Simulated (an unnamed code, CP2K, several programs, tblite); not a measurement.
Energy against volume for B2SbAs, ordered on the zincblende lattice (R3m) with 4 atoms a cell, at fixed shape and fractional coordinates, computed by several methods (PBE and r2SCAN, where shown, with plane waves in the unnamed code); the cell shown is that of r2SCAN. With free coordinates or axes held, a curve is too stiff, and on another method's shape its minimum isn't the method's own volume. Space group R3m (No. 160), trigonal; a = 3.555 Å, c = 17.436 Å in the conventional setting, 15.90 Å³ an atom. As is surrounded by 4 B at 2.06–2.16 Å; Sb is surrounded by 4 B at 2.21–2.28 Å; B is surrounded by 3 As at 2.16 Å and 1 Sb at 2.28 Å; B is surrounded by 1 As at 2.06 Å and 3 Sb at 2.21 Å. The calculation is spin-unpolarised, and the structure need not be a phase that has been made. Energies count from each curve's lowest point; fits are third-order Birch-Murnaghan.

```cif
data_structure
_symmetry_space_group_name_H-M 'P 1'
_symmetry_Int_Tables_number 1
_cell_length_a 6.1638
_cell_length_b 6.1638
_cell_length_c 6.1638
_cell_angle_alpha 33.521
_cell_angle_beta 33.521
_cell_angle_gamma 33.521
_cell_volume 63.61
loop_
_atom_site_label
_atom_site_type_symbol
_atom_site_fract_x
_atom_site_fract_y
_atom_site_fract_z
_atom_site_occupancy
As1 As 0.00133 0.00133 0.00133 1
Sb1 Sb 0.49926 0.49926 0.49926 1
B1 B 0.62999 0.62999 0.62999 1
B2 B 0.11942 0.11942 0.11942 1
```

Question: r2SCAN, on the shape of its own relaxed cell, gives
```csv
V (Å³/atom),E (meV/atom)
14.948,23.68
15.425,5.60
15.902,0.00
16.379,5.06
16.856,19.25
```
What equilibrium volume and bulk modulus follow?

Answer: V₀ = 15.90 Å³ an atom and B₀ = 119 GPa.

Question: PBE/SZV (CP2K), on the shape of the cell shown, gives
```csv
V (Å³/atom),E (meV/atom)
13.994,207.88
14.948,79.00
15.902,15.25
16.856,0.00
17.810,20.95
```
What equilibrium volume and bulk modulus follow?

Answer: V₀ = 16.74 Å³ an atom and B₀ = 110 GPa.

Question: PBE, on the shape of its own relaxed cell, gives
```
V (Å³/atom)  E (meV/atom)
     15.161         22.73
     15.645          5.44
     16.129          0.00
     16.613          4.68
     17.097         17.97
```
What equilibrium volume and bulk modulus follow?

Answer: V₀ = 16.13 Å³ an atom and B₀ = 111 GPa.

Question: GFN1-xTB (tblite), on the shape of the cell shown, as a cluster of 108 atoms at the zone centre, gives
```tsv
V (Å³/atom)	E (meV/atom)
13.994	29.59
14.948	0.00
15.902	22.96
16.856	81.14
17.810	161.91
```
What equilibrium volume and bulk modulus follow?

Answer: V₀ = 14.94 Å³ an atom and B₀ = 137 GPa.

Question: PBE/DZVP (CP2K), on the shape of the cell shown, gives
```csv
V (Å³/atom),E (meV/atom)
13.994,143.90
14.948,42.31
15.902,0.00
16.856,1.39
17.810,34.97
```
What equilibrium volume and bulk modulus follow?

Answer: V₀ = 16.33 Å³ an atom and B₀ = 109 GPa.

Wall times, where recorded: PBE single point in the unnamed code (5 runs, 4 atoms), 7.3 to 9 s each on 2 threads; r2SCAN single point in the unnamed code (5 runs, 4 atoms), 19 to 21 s each on 2 threads. They ran on Arm Neoverse N1. The times give a sense of scale, and aren't a controlled comparison. The hosts were shared with other jobs. The unnamed code was a development build.
